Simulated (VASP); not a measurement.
Runs of VASP 6.6.1 on NdTe. It takes space group Pm-3m (No. 221, cubic). Conventional cell: a = 3.778 Å, b = 3.778 Å, c = 3.778 Å, α = 90.00°, β = 90.00°, γ = 90.00°. Around Nd (site symmetry m-3m) lie 8 Te at 3.27 Å. Te (site symmetry m-3m) is surrounded by 8 Nd at 3.27 Å. The cell comes from a database or a generator and needn't be the stable form of this composition.

| level | spin | U | fixed moment (μB) | gap on the mesh (eV) | pressure (GPa) | moment (μB) |
| --- | --- | --- | --- | --- | --- | --- |
| LDA+U | collinear, zero start | Nd f U = 5 eV | - | - | 3.5 | 3.87 |
| LDA+U | collinear, random start | Nd f U = 5 eV | - | none | 0.5 | 3.45 |
| LDA | collinear, ferromagnetic start | - | 2 | - | (a) | 2.00 |
| LDA | collinear, ferromagnetic start | - | - | none | -0.1 | 3.87 |
| LDA | collinear, random start | - | - | none | -0.1 | 3.87 |

Alike in all rows: task single point; potentials or basis VASP PAW PBE potentials, release 64 (Nd, Te); cell as given; k mesh 5 × 5 × 5; cutoff (eV) 520; smearing gaussian 0.05 eV.

Task: Fill in the values left out.

Result: (a) -1.5.

Caveats: the magnetic or orbital state may not be the lowest; the PAW data sets were made with another functional, which shifts forces and pressure a little; spin-orbit coupling is left out, which moves the levels of the heavy elements; without U or exact exchange the f levels are misplaced, which can close gaps and shift moments and volumes (some runs); the bands computed are all filled at some k points, so no gap is given (some runs); the total moment is fixed, so each spin has its own Fermi level (some runs).

A k mesh can miss the band edges, and the runs leave out spin-orbit coupling on Nd, Te.

A gap of «none» marks a metal or a gap under the smearing width.

Wall-clock times with 2 atoms in the input: LDA single point (3 runs), 68 s to 1.9 min each; LDA+U single point (2 runs), 73 s to 2 min each. They ran on one MPI rank of AMD EPYC 7571. Launch command: `mpirun -np 1 vasp_std > vasp.out`. The times give a sense of scale, and aren't a controlled comparison. The hosts were shared with other jobs, which can slow a run.
